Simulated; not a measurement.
**PbI2 with basis.ecutwfc, scf.max_iter changed**

Level of theory: PBEsol, no spin polarisation, scalar-relativistic; plane waves to 420 eV (PAW set soft_2), k-mesh 4×4×4. These are the settings of the reference run.

Cell:

```
Pb I
1.0
     7.50534    0.00000    0.08788
     0.00000    8.08812    0.00000
    -1.15333    0.00000    7.76598
Pb I
4 8
Direct
  0.28953 0.05651 0.17662
  0.71047 0.55651 0.32338
  0.71047 0.94349 0.82338
  0.28953 0.44349 0.67662
  0.09391 0.38380 0.29591
  0.90609 0.88380 0.20409
  0.90609 0.61620 0.70409
  0.09391 0.11620 0.79591
  0.41975 0.77334 0.49719
  0.58025 0.27334 0.00281
  0.58025 0.22666 0.50281
  0.41975 0.72666 0.99719
```

The reference run of this cell is solved again as a single point with these keys changed:

| key | reference run | changed run |
| --- | --- | --- |
| basis.ecutwfc | 420 | 20 eV |
| scf.max_iter | not typed | 75 |

Question: How far do the results move?

Answer: It is refused before the calculation starts. Message: Error: inconsistent input (basis.ecutwfc, kpoints): the smallest per-k basis holds n_pw = 87 plane waves (k-point 0, counted from 0 among those solved) but the deck needs at least 97 band(s) per channel, and no run solves more bands than the smallest per-k basis has plane waves; raise basis.ecutwfc until the smallest per-k basis, which caps the automatic band count, holds at least 97 plane waves
